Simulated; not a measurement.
# What a trial cell of Si3I relaxes into

All numbers below come from DFT PBE, scalar-relativistic, plane waves, PAW. Cutoff 420 eV, Γ-centred k mesh, Gaussian smearing, no spin polarisation in the final step.

Si3I was placed on the anti-ReO3 structure type (Pm-3m, No. 221), with I in place of Re, Si in place of O, at a guessed volume.

```
Si I
1.0
     4.79311    0.00000    0.00000
     0.00000    4.79311    0.00000
     0.00000    0.00000    4.79311
Si I
3 1
Cartesian
  2.3966 0.0000 0.0000
  0.0000 2.3966 0.0000
  0.0000 0.0000 2.3966
  0.0000 0.0000 0.0000
```

Cell and atoms relax at zero pressure; the relaxation can't lower the symmetry of the start. After a coarse first stage the cell is made exact in the group found at 0.06 Å.

Energies over the elements count from the elements' standard structures at the same level, with no empirical corrections.

(1) Which crystal results?

(2) What are its volume, energy, density and gap?

Results:

(1) It keeps Pm-3m (No. 221). The result has the ReO3 structure. Conventional cell: a = 5.472 Å. Si has 2 I at 2.74 Å; around I lie 6 Si at 2.74 Å.

Space group Pm-3m (No. 221). a = 5.472 Å, b = 5.472 Å, c = 5.472 Å, α = 90.00°, β = 90.00°, γ = 90.00°
```json
{"atom": "Si", "site": "3d", "symmetry": "4/mm.m", "x": "0.5000", "y": "0.0000", "z": "0.0000"}
{"atom": "I", "site": "1a", "symmetry": "m-3m", "x": "0.0000", "y": "0.0000", "z": "0.0000"}
```

(2) The volume per atom is 40.95 Å³ and the density is 2.14 g/cm³. The energy over the elements is 2.06 eV/atom and the gap on the 8×8×8 mesh is 0 eV (a metal).

The final run used a 8×8×8 mesh on its 4-atom cell and 0.10 eV smearing. For metals, differences of a few meV/atom aren't resolved. Spin–orbit coupling is left out. A structure relaxed within its symmetry needn't be a true minimum. The steps took roughly 40 core-seconds in all.

Cost: 3 runs of about 0.65 core-minutes in all, on Intel Xeon Platinum 8488C (Sapphire Rapids) (shared hosts).